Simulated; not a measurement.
input.yaml

```yaml
crystal:
  lattice:
    - [0.0, 1.9684010039, 1.9684010039]
    - [1.9684010039, 0.0, 1.9684010039]
    - [1.9684010039, 1.9684010039, 0.0]
  atoms:
    - { symbol: Zn, position: [0.0, 0.0, 0.0] }
hamiltonian:
  xc: rpbe
  pseudopotentials:
    kind: paw
    paw:
      Zn: "pseudopotentials/Zn.paw"
basis:
  ecutwfc: 420
  fft_grid_basis: typed
kpoints:
  mp_grid: { grid: [15, 15, 15], shift: [0, 0, 0] }
magnetization:
  spin_polarized: false
scf:
  occupations: { method: fermi_dirac, width: 0.1 }
  lower_state_search: "off"
output:
  stress: true
```

Terminal output

```
Engine: dft, aarch64-unknown-linux-gnu
Pseudopotentials: kind: paw
Pseudopotential: Zn, paw, valence charge 12, recommended cutoff 420 eV (normal) 
Functional definition: RPBE
  parameter kappa = 0.804
  parameter beta = 0.06672455060314922
  exchange = rpbe_x(kappa = kappa, mu = beta*pi^2/3)
  correlation = pbe_c(beta = beta)
Crystal: 1 atoms, lattice volume = 15.254 Å³
Basis set: ecut = 420 eV, 307 PW (Γ)
Bands: 10, of which v1, the nominal top of the filled ones, is band 6 counted from 1 (5 counted from 0)
Symmetry: 48 space group operations
Space group: Fm-3m (ITA 225), of the structure as read, at distance tolerance 2.5e-5 Å
k-points: 120 of 3375
Non-local potential: Zn, projectors of the file, l = 0: 2, l = 1: 2, l = 2: 3, l = 3: 1
PAW form: soft (Blöchl's): semilocal exchange-correlation on the pseudo side does not see the compensation charge
PAW frozen core: Zn, regenerated for the run's functional, and the local potential with it (the file was generated under x = pbe(κ = 0.804, μ = 0.2195149727645171), c = pbe(β = 0.06672455060314922))
PAW one-centre angular grid: Zn, 590 points (default); XC on 64 Gauss nodes
Initial density: superposition of atomic densities (neutral atoms: chi_scale 0, normalization atom), corrected by the library's trained network
Initial wavefunctions: pseudopotential atomic-orbital guess
Functional: x = rpbe, c = pbe(β = 0.06672455060314922)
SCF iter   1: F=—  HF=-3324.419855 eV  |F-HF|=—  |Δ(HF+E_count)|=         —  Δρ=7.20e-3  dr2=3.85e-3  ethr=1.77e-3  ⟨swp⟩=4.7  Hψ=7600  notcnv=0
SCF iter   2: F=—  HF=-3324.419598 eV  |F-HF|=—  |Δ(HF+E_count)|=   2.56e-4  Δρ=4.99e-3  dr2=2.29e-3  ethr=3.21e-5  ⟨swp⟩=2.0  Hψ=3261  notcnv=0
SCF iter   3: F=—  HF=-3324.418411 eV  |F-HF|=—  |Δ(HF+E_count)|=   1.19e-3  Δρ=6.30e-4  dr2=5.13e-5  ethr=1.91e-5  ⟨swp⟩=2.0  Hψ=1806  notcnv=0
SCF iter   4: F=—  HF=-3324.418437 eV  |F-HF|=—  |Δ(HF+E_count)|=   2.66e-5  Δρ=6.82e-4  dr2=3.72e-5  ethr=4.27e-7  ⟨swp⟩=2.0  Hψ=1920  notcnv=0
SCF iter   5: F=—  HF=-3324.418429 eV  |F-HF|=—  |Δ(HF+E_count)|=   8.75e-6  Δρ=3.95e-4  dr2=1.30e-5  ethr=3.10e-7  ⟨swp⟩=1.1  Hψ=1258  notcnv=0
SCF iter   6: F=—  HF=-3324.418424 eV  |F-HF|=—  |Δ(HF+E_count)|=   4.53e-6  Δρ=7.18e-5  dr2=4.35e-7  ethr=1.08e-7  ⟨swp⟩=2.4  Hψ=1902  notcnv=0
SCF iter   7: F=-3324.418424 eV  HF=-3324.418424 eV  |F-HF|=1.53e-9  |Δ(HF+E_count)|=   1.41e-7  Δρ=4.73e-6  dr2=1.80e-9  ethr=8.33e-10  ⟨swp⟩=4.2  Hψ=3884  notcnv=0
SCF 1 converged in 7 iterations: F = -3324.418424 eV  dr2 = 1.80e-9
SCF converged after 7 iterations
Free energy (F): -3324.418424 eV
Harris-Foulkes:  -3324.418424 eV  (|F-HF|=1.53e-9)
Internal energy: -3324.408172 eV  (E = F + TS)
E sigma→0 (E₀):  -3324.413298 eV
Entropy (-TS):   -0.010252 eV (-10.252 meV/atom)
Fermi energy:    11.079001 eV
--- Per-component energies (eV) ---
  E_band       = 50.663977
  E_kinetic    = 130.649536
  E_local      = -1533.092133  (includes V_loc(G=0)·N_el)
  E_nonlocal   = 610.698554
  E_hartree    = 642.999626
  E_xc         = -137.916041
  E_vxc        = -51.932490  (∫ρ·V_xc dr)
  E_paw        = -1830.229353  (= ΣΔE_a)
  E_vpaw       = -391.656195  (= ΣTr[D̂ρ^β])
  E_aug_tail   = -0.000365  (compensation charges beyond the density's cutoff)
  E_ewald      = -1207.444001
  E_core_change = -0.073995  (= ΣΔE_core)
  E_smearing   = -0.010252  (= −TS)
  E_closure    = -0.000000  (closes the sum)
  Σ components = -3324.418424   (vs F -3324.418424, Δ=0.00e0)
--- Stress (GPa, compression-positive) ---
        2.563801      -0.000000       0.000000
        0.000000       2.563801      -0.000000
        0.000000       0.000000       2.563801
  P = ⅓ Tr σ = 2.5638 GPa (25.638 kbar)
```

Run time: the RPBE equation of state behind this took 0.8 s of wall time on 2 threads (processor not recorded). The program was a development build.
